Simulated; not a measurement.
AlGaAs2 as one 4-atom ordering (P-4m2) on the zincblende lattice (r2SCAN geometry), in the program:

```cif
data_structure
_symmetry_space_group_name_H-M 'P 1'
_symmetry_Int_Tables_number 1
_cell_length_a 4.0155
_cell_length_b 4.0155
_cell_length_c 5.6623
_cell_angle_alpha 90.000
_cell_angle_beta 90.000
_cell_angle_gamma 90.000
_cell_volume 91.30
loop_
_atom_site_label
_atom_site_type_symbol
_atom_site_fract_x
_atom_site_fract_y
_atom_site_fract_z
_atom_site_occupancy
Al1 Al 0.00000 0.00000 0.00000 1
As1 As 0.00000 0.50000 0.24927 1
Ga1 Ga 0.50000 0.50000 0.50000 1
As2 As 0.50000 0.00000 0.75073 1
```

G0W0@PBE with 343 empty bands, a screening cutoff of 140 eV and a 4×4×2 mesh (PAW, contour deformation) gives 1.742 eV over the mesh points, from a PBE gap of 1.067 eV; it sums over 366 bands with 343 plane waves in the screening and a wave cutoff of 420 eV. The G0W0 figures hold for the stated bands, cutoff and mesh and aren't extrapolated. No spin polarisation. The prototype was imposed, so other structures may be more stable.

(1) Estimate the gap with empty bands 630, screening cutoff 210 eV.

(2) Estimate the gap with mesh 6×6×4, empty bands 148, screening cutoff 80 eV.

Answers

(1) 1.694 eV (-0.048 eV), from a Kohn-Sham gap of 1.067 eV.

(2) 1.804 eV (+0.062 eV), from a Kohn-Sham gap of 1.072 eV.

Spin-orbit coupling is left out.

With a shallow d shell on the cation, G0W0 converges slowly in bands and cutoff, so these values are in doubt.

Timing: 3 timed runs behind this (inputs of 4 atoms) took 3.7 to 13 min of wall time each, on 2 threads of Arm Neoverse V1. Launch command: `dft run input.yaml --threads 2 --pin off --max-ram 3686MiB --backend cpu --events-out ev --progress --plain --runs-dir out`. The hosts were shared with other jobs. The program was a development build.
